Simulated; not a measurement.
Energy ranking of Mg₃Cd₂Te₅ structures

Computed with DFT PBE, scalar-relativistic, plane waves, PAW. All cells share a 420 eV cutoff and Γ-centred k meshes spaced at most about 0.3 Å⁻¹ (2π included). No spin polarisation.

Energies over the elements count from the elements' standard structures at the same level, with no fitted energy shifts.

All energies are static (0 K, no zero-point motion). Larger cells and other orderings weren't all tried, so the list isn't exhaustive. These runs have no spin–orbit coupling, which can matter for Te. Kohn–Sham gaps at this level usually fall short of measured ones. The missing spin–orbit coupling can work the other way here. The reference form of Te is held partly by dispersion forces, which this level lacks.

Invented guesses were relaxed alike, and ends that match in structure were merged. ΔE counts from the first row. Coordination counts Te atoms around Cd and Mg (those within 1.25 times the shortest such distance or 1.15 times the sum of covalent radii, 1.27 where that leaves under three). The ends were matched against large subsets of the Crystallography Open Database and the Materials Project, so a missing match doesn't prove that a structure is unreported.

```tsv
#	reached from	type and space group	atoms	Å³/atom	coordination	ΔE (meV/atom)	gap on mesh (eV)	in databases
1	Mg and Cd ordered on zinc blende sites	I-4m2 (No. 119)	10	35.2	Mg 4, Cd 4	0	1.45	no match
2	Mg and Cd ordered on zinc blende sites	I-4m2 (No. 119)	10	35.2	Mg 4, Cd 4	1	1.53	no match
3	Mg and Cd ordered on zinc blende sites	R3m (No. 160)	10	35.2	Mg 4, Cd 4	1	1.26	no match
```

The first two are tied within the noise. The first: Space group I-4m2 (No. 119), tetragonal, a = 4.639 Å, c = 32.694 Å. Mg on a site of symmetry 2mm has 4 Te at 2.82 Å; around Mg on a site of symmetry -4m2 lie 4 Te at 2.82 Å; around Cd lie 4 Te at 2.86 Å; around Te on a site of symmetry 2mm lie 4 Mg at 2.82 Å; around Te on a second site of symmetry 2mm lie 2 Mg at 2.82 Å and 2 Cd at 2.86 Å; 1 more site not described. Its energy over the elements is −0.713 eV/atom. A negative formation energy is needed for stability but isn't enough: competing phases decide. An observed structure of this formula, if there is one, may be missing.

Space group I-4m2 (No. 119). a = 4.639 Å, b = 4.639 Å, c = 32.694 Å, α = 90.00°, β = 90.00°, γ = 90.00°
```json
{"atom": "Mg", "site": "4e", "symmetry": "2mm.", "x": "0.0000", "y": "0.0000", "z": "0.0985"}
{"atom": "Mg", "site": "2b", "symmetry": "-4m2", "x": "0.5000", "y": "0.5000", "z": "0.0000"}
{"atom": "Cd", "site": "4e", "symmetry": "2mm.", "x": "0.5000", "y": "0.5000", "z": "0.1989"}
{"atom": "Te", "site": "4f", "symmetry": "2mm.", "x": "0.5000", "y": "0.0000", "z": "0.0493"}
{"atom": "Te", "site": "4f", "symmetry": "2mm.", "x": "0.0000", "y": "0.5000", "z": "0.3525"}
{"atom": "Te", "site": "2d", "symmetry": "-4m2", "x": "0.5000", "y": "0.0000", "z": "0.2500"}
```

The second: Space group I-4m2 (No. 119), tetragonal, a = 4.640 Å, c = 32.664 Å. Mg on a site of symmetry 2mm is surrounded by 4 Te at 2.82 Å; Mg on a site of symmetry -4m2 is surrounded by 4 Te at 2.82 Å; Cd is surrounded by 4 Te at 2.86 Å; Te on a site of symmetry 2mm has 2 Mg at 2.82 Å and 2 Cd at 2.86 Å; 2 more sites not described. Counting Te atoms around Cd and Mg, the first and the second both have Mg 4, Cd 4. Shaken at random and relaxed again, row 1 came back. Shaken at random and relaxed again, row 2 came back. Cells without such a test can be saddle points.
